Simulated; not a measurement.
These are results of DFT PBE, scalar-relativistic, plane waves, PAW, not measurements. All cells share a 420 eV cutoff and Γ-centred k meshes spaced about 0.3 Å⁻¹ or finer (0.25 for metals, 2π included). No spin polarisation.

Temperature and zero-point effects are left out.

Compare these two cells of Be3CdTe4, each relaxed at this level.

A.

```yaml
crystal:
  lattice:
    - [2.07242, 1.19651, 13.84151]
    - [-2.07242, 1.19651, 13.84151]
    - [0.00000, -2.39302, 13.84151]
  atoms:
    - { symbol: Be, position: [0.24377, 0.24377, 0.24377] }
    - { symbol: Be, position: [0.49929, 0.49929, 0.49929] }
    - { symbol: Be, position: [0.75510, 0.75510, 0.75510] }
    - { symbol: Cd, position: [0.99671, 0.99671, 0.99671] }
    - { symbol: Te, position: [0.92897, 0.92897, 0.92897] }
    - { symbol: Te, position: [0.18478, 0.18478, 0.18478] }
    - { symbol: Te, position: [0.69654, 0.69654, 0.69654] }
    - { symbol: Te, position: [0.44035, 0.44035, 0.44035] }
```

B.

```yaml
crystal:
  lattice:
    - [5.91327, 0.00000, 0.00000]
    - [0.00000, 5.91327, 0.00000]
    - [0.00000, 0.00000, 5.91327]
  atoms:
    - { symbol: Be, position: [0.00000, 0.50000, 0.50000] }
    - { symbol: Be, position: [0.50000, 0.50000, 0.00000] }
    - { symbol: Be, position: [0.50000, 0.00000, 0.50000] }
    - { symbol: Cd, position: [0.00000, 0.00000, 0.00000] }
    - { symbol: Te, position: [0.73086, 0.73086, 0.26914] }
    - { symbol: Te, position: [0.73086, 0.26914, 0.73086] }
    - { symbol: Te, position: [0.26914, 0.73086, 0.73086] }
    - { symbol: Te, position: [0.26914, 0.26914, 0.26914] }
```

Question: Which is lower in energy, and by how much?

Answer: B is lower, by 4 meV/atom. A has Be and Cd ordered on zinc blende sites, space group R3m (No. 160), 25.7 Å³/atom and a gap of 1.31 eV on its mesh; B has Be and Cd ordered on zinc blende sites, space group P-43m (No. 215), 25.8 Å³/atom and a gap of 1.88 eV. In A, Be on its first site has 4 Te at 2.45–2.51 Å; Cd has 4 Te at 2.76–2.81 Å; Te on its first site is surrounded by 3 Be at 2.51 Å and 1 Cd at 2.81 Å; 5 more sites not described. In B, around Be lie 4 Te at 2.50 Å; Cd is surrounded by 4 Te at 2.76 Å; around Te lie 3 Be at 2.50 Å and 1 Cd at 2.76 Å. Both come from trial cells of a structure search, whose lowest cell (Pmn2_1, 25.6 Å³/atom) lies 33 meV/atom below the lower of the two.

These runs have no spin–orbit coupling, which can matter for Te. Kohn–Sham gaps at this level usually fall short of measured ones. The missing spin–orbit coupling can work the other way here. Cells relaxed within their symmetry can be saddle points. Some types were kept out of the candidates beforehand, so the set may lack a known form.

Cost: 3 of the runs behind this (PBE cell relaxation; inputs of 8 to 16 atoms) took 82 s to 14 min of wall time each, on one thread of Intel Xeon at 2.7 GHz. Launch command: `dft run input.yaml --threads 1 --pin off --max-ram 2560MiB --backend cpu --events-out ev --progress --plain --runs-dir out`. The hosts were shared, so the times are rough. The program was a development build.
